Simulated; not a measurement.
Piezoelectric tensor of ZnSe

Level of theory: DFT PBE0, scalar-relativistic, plane waves, PAW. Cutoff 420 eV, 6×6×6 k-points (Γ-centred), fixed occupations. No spin polarisation.

The cell is fixed (symmetry leaves no force on the atoms) and stands under 0.0 GPa:
```
Zn Se
1.0
     0.00000    2.84760    2.84760
     2.84760    0.00000    2.84760
     2.84760    2.84760    0.00000
Zn Se
1 1
Direct
  0.00000 0.00000 0.00000
  0.25000 0.25000 0.25000
```

The cell is the ideal cubic zincblende prototype.

Q: Give the relaxed-ion proper piezoelectric stress tensor e_iJ (C/m², Voigt columns xx yy zz yz xz xy).

A:
```
x    0.000  0.000  0.000 -0.007  0.000  0.000
y    0.000  0.000  0.000  0.000 -0.007  0.000
z    0.000  0.000  0.000  0.000  0.000 -0.007
```
Signs follow the orientation of the cell as given.

Q: With the elastic constants (GPa, Voigt order)
```
88.0 50.8 50.8  0.0  0.0  0.0
50.8 88.0 50.8  0.0  0.0  0.0
50.8 50.8 88.0  0.0  0.0  0.0
 0.0  0.0  0.0 40.1  0.0  0.0
 0.0  0.0  0.0  0.0 40.1  0.0
 0.0  0.0  0.0  0.0  0.0 40.1
```
find the strain coefficients d = e·C⁻¹ (pC/N).

A:
```
x    0.00  0.00  0.00 -0.17  0.00  0.00
y    0.00  0.00  0.00  0.00 -0.17  0.00
z    0.00  0.00  0.00  0.00  0.00 -0.17
```

Cost: 1 run of about 100 core-minutes, on Intel Xeon Platinum 8259CL (Skylake/Cascade Lake) (shared hosts).